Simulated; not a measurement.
## Density of states of TlCl

```cif
data_structure
_symmetry_space_group_name_H-M 'Fm-3m'
_symmetry_Int_Tables_number 225
_cell_length_a 6.5310
_cell_length_b 6.5310
_cell_length_c 6.5310
_cell_angle_alpha 90.000
_cell_angle_beta 90.000
_cell_angle_gamma 90.000
_cell_volume 278.58
loop_
_atom_site_label
_atom_site_type_symbol
_atom_site_symmetry_multiplicity
_atom_site_Wyckoff_symbol
_atom_site_fract_x
_atom_site_fract_y
_atom_site_fract_z
_atom_site_occupancy
Tl1 Tl 4 a 0.00000 0.00000 0.00000 1
Cl1 Cl 4 b 0.50000 0.00000 0.00000 1
```

The runs use the primitive cell with vectors (0.000, 3.266, 3.266), (3.266, 0.000, 3.266), (3.266, 3.266, 0.000) Å, to which the k mesh refers.

The structure comes from a relaxation in the same program, started in the rocksalt type, and has space group Fm-3m. Whether it is a known phase or the ground state wasn't checked.

Spin–orbit coupling is left out, though it moves levels of the heavy atoms by tenths of an eV or more.

Level of theory: DFT, PBE, all-electron LAPW, scalar-relativistic.

Numerical set-up: a Γ-centred 12×12×12 k mesh, Fermi–Dirac smearing of 0.05 eV, basis error target 1 meV/atom, no spin polarisation.

States per eV and cell, averaged over 0.6 eV, from -9.9 to 5.5 eV, with energies (bin centres) from the valence-band top; empty bins are left out. The partial columns, the largest 3 alone, are projections on Löwdin-orthogonalised atomic shells (those that the program's projection atoms carry: the occupied ones and, for some elements, an empty d or f shell; other empty shells have no column), summed over atoms of an element. Weights on diffuse s and p shells depend on that basis and aren't pure angular character.

```tsv
E (eV)	total	Tl 5d	Cl 3p	Tl 6p
-9.7	16.67	16.60	0.03	0.01
-4.9	0.20	0.00	0.06	0.00
-4.3	2.74	0.00	0.67	0.12
-3.7	0.39	0.00	0.07	0.01
-2.5	0.92	0.00	0.70	0.20
-1.9	4.61	0.02	4.06	0.47
-1.3	2.03	0.01	1.77	0.08
-0.7	2.10	0.00	1.48	0.08
-0.1	0.35	0.00	0.23	0.01
2.9	0.33	0.00	0.01	0.27
3.5	1.16	0.00	0.07	0.94
4.1	1.19	0.00	0.11	0.95
4.7	1.01	0.00	0.11	0.84
5.3	4.55	0.00	0.45	3.89
```

(1) Which of the resolved shells contributes most in the top eV of the valence band?

(2) Where is the centre of the filled Tl 5d states between -13 eV and the top of the filled states?

Results:

(1) Cl 3p, with 70 % of all states there; Tl 6s follows with 26 %.

(2) -9.69 eV from the valence-band top.

Run time: the run behind this (2 atoms in its input) needed 23 s of wall time on one thread of Arm Neoverse V1. Command: `dft run input.yaml --threads 1 --pin off --max-ram 2048MiB --backend cpu --events-out ev --progress --plain --runs-dir out`. The host was shared, and the program was a development build.
